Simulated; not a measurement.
Steps from a short run of molecular dynamics on a 2×2×1 supercell (16 atoms) of SnO (wurtzite), relaxed with r2SCAN; forces from PBEsol in a PAW code, 3×3×2 mesh, Fermi-Dirac smearing of 0.146 eV, a Langevin thermostat at fixed volume, set at 1700 K. Computed, non-magnetic; the trajectory is short and the cell small, so nothing here is a converged average. The structure comes from a prototype and may be hypothetical.

Cell vectors in Å:
```
 6.5963  0.0000  0.0000
-3.2982  5.7126  0.0000
 0.0000  0.0000  9.2164
```

**Question.** At 8 fs the positions in Å are
```
Sn  -0.021   1.916  -0.078
Sn   1.614   0.938   4.532
O    0.013   1.977   3.631
O    1.636   0.911   8.249
Sn  -1.665   4.730  -0.062
Sn   0.010   3.840   4.575
O   -1.614   4.690   3.481
O   -0.044   3.950   8.091
Sn   3.328   1.914  -0.067
Sn   4.978   0.929   4.510
O    3.381   2.008   3.652
O    4.891   0.852   8.144
Sn   1.647   4.770  -0.042
Sn   3.285   3.806   4.558
O    1.668   4.851   3.377
O    3.288   3.782   8.090
```
What are the forces, and how far does the free energy (smearing included) lie above that of step 0, with the atoms on their sites?

**Answer.** 28.4 meV an atom; forces in eV/Å:
```
Sn  -0.139   0.308   0.217
Sn   0.626  -0.393   0.534
O    0.063  -0.243  -1.108
O   -0.054   0.464  -0.733
Sn  -0.249  -0.202   0.627
Sn   0.379   0.808   0.117
O   -0.198   0.282   0.115
O    0.348  -0.700  -0.137
Sn  -0.254   0.106   0.486
Sn  -0.142  -0.379   0.758
O   -0.506  -0.985  -1.096
O    0.403   0.707  -0.528
Sn  -0.022  -0.718   0.284
Sn  -0.121   1.387   0.368
O   -0.088  -0.460   0.315
O   -0.044   0.017  -0.217
```

**Question.** At 12 fs the positions in Å are
```
Sn  -0.024   1.922  -0.079
Sn   1.599   0.930   4.526
O    0.018   2.013   3.656
O    1.631   0.909   8.304
Sn  -1.675   4.715  -0.061
Sn   0.013   3.854   4.589
O   -1.605   4.672   3.456
O   -0.056   4.009   8.056
Sn   3.341   1.922  -0.065
Sn   4.987   0.920   4.491
O    3.413   2.052   3.707
O    4.866   0.833   8.135
Sn   1.646   4.780  -0.030
Sn   3.279   3.811   4.565
O    1.677   4.869   3.300
O    3.268   3.764   8.045
```
What are the forces, and how far does the free energy (smearing included) lie above that of step 0, with the atoms on their sites?

**Answer.** 50.3 meV an atom; forces in eV/Å:
```
Sn  -0.277   0.441   0.155
Sn   0.751  -0.488   0.564
O    0.055  -0.430  -1.251
O   -0.040   0.511  -0.850
Sn  -0.317  -0.347   0.515
Sn   0.436   1.095  -0.031
O   -0.226   0.360   0.330
O    0.426  -0.834   0.117
Sn  -0.316   0.219   0.438
Sn  -0.093  -0.614   0.747
O   -0.610  -1.628  -1.474
O    0.554   0.879  -0.499
Sn  -0.056  -0.970   0.060
Sn  -0.178   2.157   0.464
O   -0.120  -0.422   0.656
O    0.011   0.071   0.059
```

**Question.** At 24 fs the positions in Å are
```
Sn  -0.027   1.949  -0.089
Sn   1.571   0.904   4.490
O    0.032   2.100   3.660
O    1.656   0.974   8.425
Sn  -1.714   4.681  -0.045
Sn   0.006   3.908   4.630
O   -1.609   4.655   3.398
O   -0.084   4.135   7.975
Sn   3.362   1.942  -0.055
Sn   5.015   0.880   4.445
O    3.467   2.054   3.726
O    4.822   0.838   8.061
Sn   1.663   4.811  -0.008
Sn   3.259   3.835   4.571
O    1.687   4.904   3.168
O    3.276   3.655   7.870
```
What are the forces, and how far does the free energy (smearing included) lie above that of step 0, with the atoms on their sites?

**Answer.** 90.8 meV an atom; forces in eV/Å:
```
Sn  -0.623   0.600  -0.048
Sn   0.894  -0.184   0.439
O    0.043  -0.708  -1.022
O   -0.287  -0.122  -0.902
Sn  -0.195  -0.250  -0.334
Sn   0.390   0.938  -0.473
O   -0.222   0.430   0.709
O    0.442  -0.909   0.959
Sn   0.019   0.496  -0.016
Sn  -0.090  -0.298   0.490
O   -0.784  -1.337  -1.077
O    0.813   0.638   0.167
Sn  -0.202  -0.920  -0.954
Sn  -0.118   1.603  -0.069
O   -0.101  -0.392   1.027
O    0.022   0.414   1.102
```

**Question.** At 28 fs the positions in Å are
```
Sn  -0.030   1.967  -0.099
Sn   1.562   0.899   4.479
O    0.039   2.092   3.616
O    1.678   0.993   8.447
Sn  -1.726   4.676  -0.037
Sn   0.004   3.930   4.642
O   -1.640   4.669   3.381
O   -0.098   4.149   7.967
Sn   3.363   1.945  -0.052
Sn   5.030   0.869   4.427
O    3.485   2.020   3.681
O    4.825   0.857   8.041
Sn   1.669   4.812  -0.002
Sn   3.253   3.854   4.571
O    1.675   4.906   3.154
O    3.288   3.615   7.824
```
What are the forces, and how far does the free energy (smearing included) lie above that of step 0, with the atoms on their sites?

**Answer.** 93.5 meV an atom; forces in eV/Å:
```
Sn  -0.591   0.515  -0.110
Sn   0.999   0.067   0.299
O    0.033  -0.364  -0.648
O   -0.569  -0.322  -0.890
Sn  -0.184  -0.160  -0.527
Sn   0.286   0.411  -0.844
O   -0.080   0.381   0.840
O    0.493  -0.890   1.070
Sn   0.245   0.580  -0.120
Sn  -0.207   0.077   0.373
O   -0.897  -0.603  -0.518
O    0.846   0.390   0.413
Sn  -0.245  -0.709  -1.201
Sn  -0.028   0.555  -0.493
O   -0.101  -0.476   1.025
O   -0.001   0.550   1.331
```

**Question.** At 32 fs the positions in Å are
```
Sn  -0.034   1.987  -0.110
Sn   1.557   0.894   4.467
O    0.049   2.079   3.555
O    1.691   1.003   8.467
Sn  -1.735   4.677  -0.029
Sn   0.006   3.947   4.653
O   -1.669   4.683   3.358
O   -0.113   4.156   7.972
Sn   3.370   1.945  -0.052
Sn   5.048   0.861   4.407
O    3.500   1.984   3.641
O    4.846   0.884   8.027
Sn   1.683   4.807  -0.002
Sn   3.249   3.875   4.572
O    1.666   4.904   3.141
O    3.290   3.578   7.792
```
What are the forces, and how far does the free energy (smearing included) lie above that of step 0, with the atoms on their sites?

**Answer.** 99.1 meV an atom; forces in eV/Å:
```
Sn  -0.547   0.432  -0.101
Sn   1.050   0.301   0.098
O    0.033  -0.139  -0.231
O   -0.736  -0.442  -0.899
Sn  -0.193  -0.105  -0.575
Sn   0.179  -0.012  -1.208
O    0.056   0.336   1.004
O    0.585  -0.845   1.041
Sn   0.374   0.612  -0.158
Sn  -0.286   0.409   0.211
O   -0.985  -0.119  -0.097
O    0.835   0.129   0.565
Sn  -0.287  -0.499  -1.331
Sn   0.060  -0.196  -0.813
O   -0.105  -0.543   1.064
O   -0.035   0.682   1.430
```

**Question.** At 36 fs the positions in Å are
```
Sn  -0.040   2.007  -0.124
Sn   1.558   0.889   4.456
O    0.063   2.063   3.506
O    1.689   0.995   8.467
Sn  -1.746   4.676  -0.026
Sn   0.010   3.959   4.659
O   -1.689   4.709   3.348
O   -0.109   4.166   7.992
Sn   3.377   1.942  -0.053
Sn   5.066   0.858   4.383
O    3.512   1.934   3.604
O    4.879   0.923   8.015
Sn   1.696   4.805  -0.004
Sn   3.247   3.901   4.573
O    1.646   4.902   3.141
O    3.301   3.558   7.770
```
What are the forces, and how far does the free energy (smearing included) lie above that of step 0, with the atoms on their sites?

**Answer.** 102.2 meV an atom; forces in eV/Å:
```
Sn  -0.400   0.315  -0.065
Sn   1.123   0.564   0.006
O    0.009   0.013   0.020
O   -0.705  -0.379  -0.818
Sn  -0.180  -0.025  -0.572
Sn   0.138  -0.277  -1.405
O    0.118   0.198   1.009
O    0.635  -0.795   0.923
Sn   0.253   0.559  -0.257
Sn  -0.317   0.670   0.190
O   -1.089   0.298   0.165
O    0.770  -0.108   0.646
Sn  -0.297  -0.326  -1.377
Sn   0.099  -0.765  -0.964
O   -0.084  -0.680   1.005
O   -0.073   0.737   1.494
```

The PBEsol dynamics run behind this (16 atoms in its input) needed 5.4 min of wall time on 4 threads (processor not recorded). Command: `dft run input.yaml --threads 4 --pin off --max-ram 3686MiB --backend cpu --events-out ev --progress --plain --runs-dir out`. The program was a development build.
